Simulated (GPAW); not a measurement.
# CuO (Pm-3m) in GPAW: notebook

One crystal, CuO, is run at these levels: LDA; tasks: equation of state.

All numbers are computed with GPAW 26.7.0; they aren't measurements. Logs are shortened: lines on timing, memory, paths and dates and some standing lists are left out, and cuts for length are marked. The log counts tension as positive stress, the text compression.

## (1) The structure

It takes space group Pm-3m (No. 221, cubic). Conventional cell: a = 2.553 Å, b = 2.553 Å, c = 2.553 Å, α = 90.00°, β = 90.00°, γ = 90.00°. Cu (site symmetry m-3m) is surrounded by 8 O at 2.21 Å. O (site symmetry m-3m) has 8 Cu at 2.21 Å as nearest neighbours.

Measurements of this composition are mostly on another form, of space group No. 15.

## (2) Equation of state, LDA

run.py reads:

```python
from ase import Atoms
from ase.eos import EquationOfState
from ase.io import Trajectory
from ase.units import GPa
from gpaw import GPAW, PW, setup_paths

setup_paths.insert(0, '.')

atoms = Atoms(['Cu', 'O'],
              cell=[[2.55255061, 0.0, 0.0],
                    [0.0, 2.55255061, 0.0],
                    [0.0, 0.0, 2.55255061]],
              scaled_positions=[[0.0, 0.0, 0.0],
                                [0.5, 0.5, 0.5]],
              pbc=True)

traj = Trajectory('eos.traj', 'w')
volumes, energies = [], []
for x in [0.94, 0.96, 0.98, 1.0, 1.02, 1.04, 1.06]:
    a = atoms.copy()
    a.set_cell(atoms.cell * x**(1 / 3), scale_atoms=True)
    calc = GPAW(mode=PW(800),
                xc='LDA',
                kpts={'size': (10, 10, 10), 'gamma': True},
                occupations={'name': 'fermi-dirac', 'width': 0.05},
                setups={'Cu': 'jth', 'O': 'jth'},
                nbands=-11,
                convergence={'density': 1e-05, 'energy': 1e-05},
                maxiter=150,
                txt=f'eos-{x:.2f}.txt')
    a.calc = calc
    energies.append(a.get_potential_energy(force_consistent=True))
    volumes.append(a.get_volume())
    p = -a.get_stress()[:3].mean() / GPa
    calc.write(f'eos-{x:.2f}.gpw')
    traj.write(a)
    print(f'{x:.2f} {volumes[-1]:10.4f} A^3 {energies[-1]:14.6f} eV {p:9.3f} GPa', flush=True)

v0, e0, B = EquationOfState(volumes, energies, eos='birchmurnaghan').fit()
print(f'V0 = {v0:.4f} A^3, E0 = {e0:.6f} eV, B0 = {B / GPa:.2f} GPa')
```

Potentials or basis: JTH PAW 2.0, LDA, pw.

Command:

```sh
OMP_NUM_THREADS=1 python run.py
```

Log:

```text
__  _  _
 | _ |_)|_||  |
 |__||  | ||/\| - 26.7.0

Input parameters:
  mode=PW(ecut=800.0),
  convergence={'density': 1e-05, 'energy': 1e-05},
  kpts=MonkhorstPack(size=(10, 10, 10), gamma=True),
  maxiter=150,
  nbands=-11,
  occupations=Occupations(name='fermi-dirac', width=0.05),
  setups={'Cu': 'jth', 'O': 'jth'},
  xc=XC(name='LDA')

Diagonalizing LCAO Hamiltonian
Converting LCAO to pw mode
   .-----.
  /|     |
 * | O   |
 | .-----.
 |/     /
 Cu----*

Atoms  # Å, Bohr magnetons
|   | symbol |        x |        y |        z |    initial magnetic moments |
|---|--------|----------|----------|----------|-----------------------------|
| 0 |     Cu | 0.000000 | 0.000000 | 0.000000 | ( 0.0000,  0.0000,  0.0000) |
| 1 |      O | 1.250222 | 1.250222 | 1.250222 | ( 0.0000,  0.0000,  0.0000) |

Unit cell  # Å
| periodic |        x |        y |        z |  lengths |    angles |
|----------|----------|----------|----------|----------|-----------|
|      yes | 2.500443 | 0.000000 | 0.000000 | 2.500443 | 90.000000 |
|      yes | 0.000000 | 2.500443 | 0.000000 | 2.500443 | 90.000000 |
|      yes | 0.000000 | 0.000000 | 2.500443 | 2.500443 | 90.000000 |

Number of symmetries: 48
Symmetry operations  # r_c * U_cc + t_c -> r_c
|    | kind |            matrix            |
|----|------|------------------------------|
|  0 |  E   |  1, 0, 0,  0, 1, 0,  0, 0, 1 |
|  1 |  σ   |  1, 0, 0,  0, 1, 0,  0, 0,-1 |
|  2 |  σ   |  1, 0, 0,  0, 0, 1,  0, 1, 0 |
|  3 |  C4  |  1, 0, 0,  0, 0, 1,  0,-1, 0 |
|  4 |  C4  |  1, 0, 0,  0, 0,-1,  0, 1, 0 |
|  5 |  σ   |  1, 0, 0,  0, 0,-1,  0,-1, 0 |
|  6 |  σ   |  1, 0, 0,  0,-1, 0,  0, 0, 1 |
|  7 |  C2  |  1, 0, 0,  0,-1, 0,  0, 0,-1 |
|  8 |  σ   |  0, 1, 0,  1, 0, 0,  0, 0, 1 |
|  9 |  C2  |  0, 1, 0,  1, 0, 0,  0, 0,-1 |
| 10 |  C3  |  0, 1, 0,  0, 0, 1,  1, 0, 0 |
| 11 |  S6  |  0, 1, 0,  0, 0, 1, -1, 0, 0 |
| 12 |  S6  |  0, 1, 0,  0, 0,-1,  1, 0, 0 |
| 13 |  C3  |  0, 1, 0,  0, 0,-1, -1, 0, 0 |
| 14 |  C4  |  0, 1, 0, -1, 0, 0,  0, 0, 1 |
| 15 |  S4  |  0, 1, 0, -1, 0, 0,  0, 0,-1 |
| 16 |  C3  |  0, 0, 1,  1, 0, 0,  0, 1, 0 |
| 17 |  S6  |  0, 0, 1,  1, 0, 0,  0,-1, 0 |
| 18 |  σ   |  0, 0, 1,  0, 1, 0,  1, 0, 0 |
| 19 |  C4  |  0, 0, 1,  0, 1, 0, -1, 0, 0 |
| 20 |  C2  |  0, 0, 1,  0,-1, 0,  1, 0, 0 |
| 21 |  S4  |  0, 0, 1,  0,-1, 0, -1, 0, 0 |
| 22 |  S6  |  0, 0, 1, -1, 0, 0,  0, 1, 0 |
| 23 |  C3  |  0, 0, 1, -1, 0, 0,  0,-1, 0 |
| 24 |  S6  |  0, 0,-1,  1, 0, 0,  0, 1, 0 |
| 25 |  C3  |  0, 0,-1,  1, 0, 0,  0,-1, 0 |
| 26 |  C4  |  0, 0,-1,  0, 1, 0,  1, 0, 0 |
| 27 |  σ   |  0, 0,-1,  0, 1, 0, -1, 0, 0 |
| 28 |  S4  |  0, 0,-1,  0,-1, 0,  1, 0, 0 |
| 29 |  C2  |  0, 0,-1,  0,-1, 0, -1, 0, 0 |
| 30 |  C3  |  0, 0,-1, -1, 0, 0,  0, 1, 0 |
| 31 |  S6  |  0, 0,-1, -1, 0, 0,  0,-1, 0 |
| 32 |  C4  |  0,-1, 0,  1, 0, 0,  0, 0, 1 |
| 33 |  S4  |  0,-1, 0,  1, 0, 0,  0, 0,-1 |
| 34 |  S6  |  0,-1, 0,  0, 0, 1,  1, 0, 0 |
| 35 |  C3  |  0,-1, 0,  0, 0, 1, -1, 0, 0 |
| 36 |  C3  |  0,-1, 0,  0, 0,-1,  1, 0, 0 |
| 37 |  S6  |  0,-1, 0,  0, 0,-1, -1, 0, 0 |
| 38 |  σ   |  0,-1, 0, -1, 0, 0,  0, 0, 1 |
| 39 |  C2  |  0,-1, 0, -1, 0, 0,  0, 0,-1 |
| 40 |  σ   | -1, 0, 0,  0, 1, 0,  0, 0, 1 |
| 41 |  C2  | -1, 0, 0,  0, 1, 0,  0, 0,-1 |
| 42 |  C2  | -1, 0, 0,  0, 0, 1,  0, 1, 0 |
| 43 |  S4  | -1, 0, 0,  0, 0, 1,  0,-1, 0 |
| 44 |  S4  | -1, 0, 0,  0, 0,-1,  0, 1, 0 |
| 45 |  C2  | -1, 0, 0,  0, 0,-1,  0,-1, 0 |
| 46 |  C2  | -1, 0, 0,  0,-1, 0,  0, 0, 1 |
| 47 |  i   | -1, 0, 0,  0,-1, 0,  0, 0,-1 |

BZ-sampling:
  Number of BZ points: 1000
  Number of IBZ points: 56

  Monkhorst-Pack size: [10, 10, 10]
  Monkhorst-Pack shift: [0.05, 0.05, 0.05]

K-points  # in reciprocal-cell coordinates
|     |                                coordinates |     weight |
|-----|--------------------------------------------|------------|
|   0 | (  0.00000000,   0.00000000,   0.00000000) | 0.00100000 |
|   1 | (  0.10000000,   0.00000000,   0.00000000) | 0.00600000 |
|   2 | (  0.10000000,   0.10000000,   0.00000000) | 0.01200000 |
|   3 | (  0.10000000,   0.10000000,   0.10000000) | 0.00800000 |
|   4 | (  0.20000000,   0.00000000,   0.00000000) | 0.00600000 |
|   5 | (  0.20000000,   0.10000000,   0.00000000) | 0.02400000 |
|   6 | (  0.20000000,   0.10000000,   0.10000000) | 0.02400000 |
|   7 | (  0.20000000,   0.20000000,   0.00000000) | 0.01200000 |
|   8 | (  0.20000000,   0.20000000,   0.10000000) | 0.02400000 |
|   9 | (  0.20000000,   0.20000000,   0.20000000) | 0.00800000 |
| ... |                                            |            |
|  55 | (  0.50000000,   0.50000000,   0.50000000) | 0.00100000 |

Plane wave coefficients: 840
Cutoff: 800.0 eV

Spin-components: 1 (collinear spins)
Bands:           23
Projectors:      10
Spin-degeneracy: 2
Datatype:        complex128

Parallelization:
  kpt:    1
  domain: 1
  band:   1

Density:
  Valence electrons: 25.0
  Components: 1
  Grid points: [18 18 18]
  Charge: 0.0  # |e|

Potential:
  Grid points: [18 18 18]

species:
  Cu:
    name:    Copper
    Z:       29.0
    valence: 19
    core:    10
    charge:  0.0  # [|e|]
    compensation charges:
      type: sinc
      rc: 0.96  # [Å]
      lmax: 2
    cutoffs:
      filter: 1.06  # [Å]
      core: 0.72  # [Å]
    projectors
    | kind |    occ | energy [eV] | rcut [Å] |
    |------|--------|-------------|----------|
    |   3s |  2.000 |    -114.151 |    1.006 |
    |   4s |  1.000 |      -4.858 |    1.006 |
    |   3p |  6.000 |     -72.032 |    0.956 |
    |    p |        |      40.817 |    0.956 |
    |   3d | 10.000 |      -5.325 |    1.059 |
    |    d |        |      20.409 |    1.059 |

    Using partial waves for Cu as LCAO basis

  O:
    name:    Oxygen
    Z:       8.0
    valence: 6
    core:    2
    charge:  0.0  # [|e|]
    compensation charges:
      type: sinc
      rc: 0.64  # [Å]
      lmax: 2
    cutoffs:
      filter: 0.75  # [Å]
      core: 0.85  # [Å]
    projectors
    | kind |    occ | energy [eV] | rcut [Å] |
    |------|--------|-------------|----------|
    |   2s |  2.000 |     -23.754 |    0.749 |
    |    s |        |      27.211 |    0.749 |
    |   2p |  4.000 |      -9.198 |    0.749 |
    |    p |        |      27.211 |    0.749 |

    Using partial waves for O as LCAO basis

Reference energy: -46988.344980  # eV

eigensolver:
  PPCG
  Converge bands: occupied
  niter=2

density mixing:
  MSR1-Mixer
  Pratt-step length: 0.05
  Maximum mixing coefficient: 0.75
  Old densities: 10
  SVD Regularization: 0.005
  Good broyden scale: 1.0
  Trust region scale: 1.0
  Backstep threshold: 4.0
  History deletion threshold: 6.0
  Fourier metric: weight=20.0, sigma=0.015

occupation numbers:
  Fermi-Dirac:
    width: 0.0500  # eV

poisson solver:
  ecut: 6400.0  # eV

xc functional:
  name: None

convergence criteria:
[... 6 lines left out ...]
|iter     | |      energy | eigst |  dens |
|---------|-|-------------|-------|-------|
|iter:   1| |  -13.152613 | -0.18 |       |
|iter:   2| |  -11.972661 | -2.54 | -1.08 |
|iter:   3| |  -10.455910 | -1.90 | -1.18 |
|iter:   4| |  -10.418839 | -3.87 | -1.85 |
|iter:   5| |  -10.392955 | -3.60 | -2.00 |
|iter:   6| |  -10.391045 | -4.66 | -2.58 |
|iter:   7| |  -10.390923 | -6.34 | -3.20 |
|iter:   8| |  -10.390916c| -7.32 | -3.74 |
|iter:   9| |  -10.390915c| -7.78c| -4.94 |
|iter:  10| |  -10.390916c| -8.05c| -5.33c|

Converged in 10 steps
Energy contributions relative to reference atoms: (reference = -46988.344980)

Energy contributions:
  Kinetic:          18.225439
  Coulomb:         -16.933632
  Zero:             -0.020319
  External:          0.000000
  Xc:              -11.652306
  Entropy:          -0.020195
  Spinorbit:         0.000000
  ----------------------------
  Free energy:     -10.401013
  Extrapolated:    -10.390916

dipole moment: (-7.939669, -7.939669, -7.939669)  # |e|*Ang

Fermi level: 8.172
Eigenvalues  # (at kpt = [0.000, 0.000, 0.000])
| band index |      eig [eV] | occ [0-2] |
|------------|---------------|-----------|
|          0 |      -103.507 |     2.000 |
|        ... |               |           |
|          5 |         4.089 |     2.000 |
|          6 |         4.089 |     2.000 |
|          7 |         5.831 |     2.000 |
|          8 |         5.831 |     2.000 |
|          9 |         5.831 |     2.000 |
|         10 |         6.262 |     2.000 |
|         11 |         6.262 |     2.000 |
|         12 |         6.262 |     2.000 |
|         13 |         9.824 |     0.000 |
|         14 |        24.519 |     0.000 |
|         15 |        24.519 |     0.000 |
|         16 |        29.792 |     0.000 |
|         17 |        29.792 |     0.000 |
|         18 |        29.792 |     0.000 |
|         19 |        43.136 |     0.000 |
|         20 |        43.805 |     0.000 |
|        ... |               |           |
|         22 |        43.968 |     0.000 |

No gap
No difference between direct/indirect transitions

Stress tensor  # eV/Ang^3
|         x |         y |         z |
|-----------|-----------|-----------|
| -0.108611 |  0.000000 |  0.000000 |
|  0.000000 | -0.108611 |  0.000000 |
|  0.000000 |  0.000000 | -0.108611 |

# Writing to eos-0.94.gpw (mode='')
```

Run time: 2.8 min. Hardware: 1 thread of Arm Neoverse V1, shared host; peak memory 0.23 GiB.

What came out:

* Equilibrium volume: 8.37 Å³/atom
* Bulk modulus: 228 GPa
* Pressure derivative of the bulk modulus: 4.8

Energy against volume, from the lowest point:
```
volume (Å³/atom)  energy (meV/atom)
           7.817              29.60
           7.983              13.79
           8.149               4.09
           8.316               0.00
           8.482               0.70
           8.648               5.79
           8.815              14.81
```

Caveat: the program truncates these outside data sets; the run has no spin polarisation.

## (3) Equation of state, LDA

Edit run.py of step 2 so:

```diff
@@ -4,5 +4,3 @@
 from ase.units import GPa
-from gpaw import GPAW, PW, setup_paths
-
-setup_paths.insert(0, '.')
+from gpaw import GPAW, PW
 
@@ -21,3 +19,3 @@
     a.set_cell(atoms.cell * x**(1 / 3), scale_atoms=True)
-    calc = GPAW(mode=PW(800),
+    calc = GPAW(mode=PW(1600),
                 xc='LDA',
@@ -25,3 +23,3 @@
                 occupations={'name': 'fermi-dirac', 'width': 0.05},
-                setups={'Cu': 'jth', 'O': 'jth'},
+                setups='hgh',
                 nbands=-11,
```

Potentials or basis: HGH pseudopotentials, pw.

Command:

```sh
OMP_NUM_THREADS=1 python run.py
```

Run time: 2.7 min. Hardware: 1 thread of Arm Neoverse V1, shared host; peak memory 0.29 GiB.

Results (log left out):

| Item | Value |
| --- | --- |
| Equilibrium volume | outside the volumes run |

Energy against volume, from the lowest point:
```csv
volume (Å³/atom),energy (meV/atom)
7.817,0.00
7.983,200.91
8.149,395.48
8.316,584.27
8.482,767.65
8.648,945.19
8.815,1117.21
```

Caveat: HGH potentials are hard and often keep d shells in the core, so these values are rough; the run has no spin polarisation.
